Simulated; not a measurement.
## Structure optimisation: yttrium, fcc

Computed with DFT, RPBE, plane waves (420 eV) with PAW, scalar-relativistic. (PAW data from PBE, frozen cores regenerated.)

k-point mesh 11×11×11, Fermi-Dirac smearing 0.1 eV, no spin polarisation. Cell and atoms relax.

Starting structure:

```cif
data_structure
_symmetry_space_group_name_H-M 'P 1'
_symmetry_Int_Tables_number 1
_cell_length_a 3.6008
_cell_length_b 3.6008
_cell_length_c 3.6008
_cell_angle_alpha 60.000
_cell_angle_beta 60.000
_cell_angle_gamma 60.000
_cell_volume 33.01
loop_
_atom_site_label
_atom_site_type_symbol
_atom_site_fract_x
_atom_site_fract_y
_atom_site_fract_z
_atom_site_occupancy
Y1 Y 0.00000 0.00000 0.00000 1
```

Question: What cell does the relaxation end in?

Answer: Fm-3m with a = 5.139 Å; 33.94 Å³ per atom against 33.01 at the start (2.8 %).

Question: How much energy does the relaxation gain?

Answer: 2.9 meV per atom.

The RPBE relaxation behind this took 1.5 s of wall time on 2 threads of Intel Xeon 6975P-C (Granite Rapids). The host was shared, so the time is rough. The program was a development build.
